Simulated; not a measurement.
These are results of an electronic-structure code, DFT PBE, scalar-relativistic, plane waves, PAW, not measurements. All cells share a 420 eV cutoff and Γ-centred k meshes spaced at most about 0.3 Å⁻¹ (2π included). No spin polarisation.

These are static total energies at zero pressure.

Task: Order these relaxed structures of Al3BP4 by energy, lowest first, with the energy over the lowest of them.
1. Space group I-42m (No. 121), tetragonal, a = 5.280 Å, c = 10.485 Å. Al on a site of symmetry -4 is surrounded by 4 P at 2.36 Å; Al on a site of symmetry -42m is surrounded by 4 P at 2.42 Å; around B lie 4 P at 2.02 Å; P has 1 B at 2.02 Å and 3 Al at 2.36–2.42 Å.
2. Space group Pmm2 (No. 25), orthorhombic, a = 3.688 Å, b = 7.472 Å, c = 5.332 Å. Al on a site of symmetry m has 4 P at 2.34–2.37 Å; around Al on a site of symmetry mm2 lie 4 P at 2.34–2.42 Å; B is surrounded by 2 P at 2.01 Å and 2 P at 2.14 Å; around P on a site of symmetry m lie 1 B at 2.01 Å and 3 Al at 2.36–2.42 Å; 2 more sites not described.
3. Space group P-43m (No. 215), cubic, a = 5.277 Å. Al is surrounded by 4 P at 2.37 Å; B is surrounded by 4 P at 2.06 Å; around P lie 1 B at 2.06 Å and 3 Al at 2.37 Å.
4. Space group P-4m2 (No. 115), tetragonal, a = 3.689 Å, c = 10.840 Å. Al on a site of symmetry -4m2 is surrounded by 4 P at 2.34 Å; around Al on a site of symmetry 2mm lie 4 P at 2.34–2.36 Å; B has 4 P at 2.13 Å; P on its first site has 4 Al at 2.34 Å; 1 more site not described.

Result: 1 (0 meV/atom), 2 (33 meV/atom), 3 (47 meV/atom), 4 (70 meV/atom). Counting P atoms around Al and B (those within 1.25 times the shortest such distance or 1.15 times the sum of covalent radii): cell 1 has Al 4, B 4; cell 2 has Al 4, B 4; cell 3 has Al 4, B 4; cell 4 has Al 4, B 4. All come from invented guesses. Shaken at random and relaxed again, cell 1 came back.

Cells without such a test can be saddle points. Some candidate types were left out of the draw beforehand, so a known form may be missing.
